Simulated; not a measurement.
Relaxing rhodium (diamond)

Level of theory: DFT, LDA (PW92), plane waves (420 eV) with PAW, scalar-relativistic. (PAW data from PBE, frozen cores regenerated.)

k-point mesh 10×10×10, Fermi-Dirac smearing 0.1 eV, no spin polarisation. Cell and atoms relax.

Starting structure:

```yaml
crystal:
  lattice:
    - [0.0, 2.647863974, 2.647863974]
    - [2.647863974, 0.0, 2.647863974]
    - [2.647863974, 2.647863974, 0.0]
  atoms:
    - { symbol: Rh, position: [0.125, 0.125, 0.125] }
    - { symbol: Rh, position: [0.875, 0.875, 0.875] }
hamiltonian:
  xc: lda
  pseudopotentials:
    kind: paw
    paw:
      Rh: "pseudopotentials/Rh.paw"
basis:
  ecutwfc: 420
  fft_grid_basis: typed
kpoints:
  mp_grid: { grid: [10, 10, 10], shift: [0, 0, 0] }
magnetization:
  spin_polarized: false
scf:
  occupations: { method: fermi_dirac, width: 0.1 }
relax:
  max_steps: 60
  f_tol: 0.01
  cell: {}
```

Question: What cell does the relaxation end in?

Answer: Fd-3m with a = 5.392 Å; 19.60 Å³ per atom against 18.56 at the start (5.6 %).

Question: How much energy does the relaxation gain?

Answer: 30.6 meV per atom.

Path of the relaxation (the plane waves are chosen anew near the end, which can shift the energy a little):

| step | E − E(final) (meV/atom) | V (Å³/atom) | P (GPa) | max force (eV/Å) |
| --- | --- | --- | --- | --- |
| 0 | 30.62 | 18.565 | 9.99 | 0.000 |
| 1 | 1.65 | 19.808 | -1.67 | 0.000 |
| 2 | 0.48 | 19.620 | -0.17 | 0.000 |
| 3 | 0.46 | 19.598 | 0.00 | 0.000 |
| 4 | 0.00 | 19.598 | 0.02 | 0.000 |

Time and hardware: the run behind this (2 atoms in its input) needed 3.5 s on 2 threads (processor not recorded). The program was a development build.
